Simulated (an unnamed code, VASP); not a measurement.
Sb in VASP and in the unnamed code

The input INCAR:

```
SYSTEM = Sb
PREC = Accurate
ENCUT = 520
EDIFF = 1E-6
ISMEAR = -1
SIGMA = 0.05
LREAL = .False.
LASPH = .True.
NELM = 100
ALGO = Normal
ISIF = 2
LWAVE = .False.
LCHARG = .True.
GGA = PE
LELF = .True.
LVHAR = .True.
NBANDS = 12
```

File KPOINTS:

```
regular mesh
0
Gamma
  10 10 7
  0 0 0
```

POSCAR

```
Sb
1.0
    2.3957138508      2.3957138508      0.0000000000
   -2.3957138508      2.3957138508      0.0000000000
    0.0000000000      0.0000000000      4.7914277015
Sb
2
Direct
    0.0000000000      0.0000000000      0.0000000000
    0.5000000000      0.5000000000      0.5000000000
```

Input for the unnamed code:

```yaml
crystal:
  lattice:
    - [2.3957138508, 2.3957138508, 0.0]
    - [-2.3957138508, 2.3957138508, 0.0]
    - [0.0, 0.0, 4.7914277015]
  atoms:
    - { symbol: Sb, position: [0.0, 0.0, 0.0] }
    - { symbol: Sb, position: [0.5, 0.5, 0.5] }
kpoints:
  mp_grid: { grid: [10, 10, 7] }
scf:
  occupations: { method: fermi_dirac, width: 0.05 }
hamiltonian:
  xc: pbe
  pseudopotentials: { kind: all_electron, lapw: { basis_error: 0.001 } }
output:
  forces: true
  stress: true
  eigenvalues: true
```

Alike in both runs: task single point; functional PBE; k mesh 10 × 10 × 7; occupations fermi-dirac, width 0.05 eV; no spin polarisation.

```csv
,VASP,unnamed code
version,VASP 6.6.1,unnamed code
potentials or method,"VASP PAW PBE potentials, release 64 (Sb)","all-electron LAPW, scalar-relativistic"
plane-wave cutoff (eV),520,see its input
```

```csv
,VASP,unnamed code,unnamed code less VASP
pressure (GPa),-0.2,0.0,+0.15
```

The unnamed code ran all-electron here, so the differences hold the error of VASP's frozen core and of both bases.

Caveats: the run breaks the cell's symmetry a little (VASP). Spin-orbit coupling is left out, which matters for the levels of Sb.

Run times:

- unnamed code: 7.6 s of wall time on 1 thread of an Intel Xeon 6975P-C (Granite Rapids), started by `dft run input.yaml --threads 1 --pin off --max-ram 3584MiB --backend cpu --events-out ev --progress --plain --runs-dir out`.

Each run was timed once on a shared host, so it is rough. A time includes anything else that the run computed. The unnamed code was a development build.
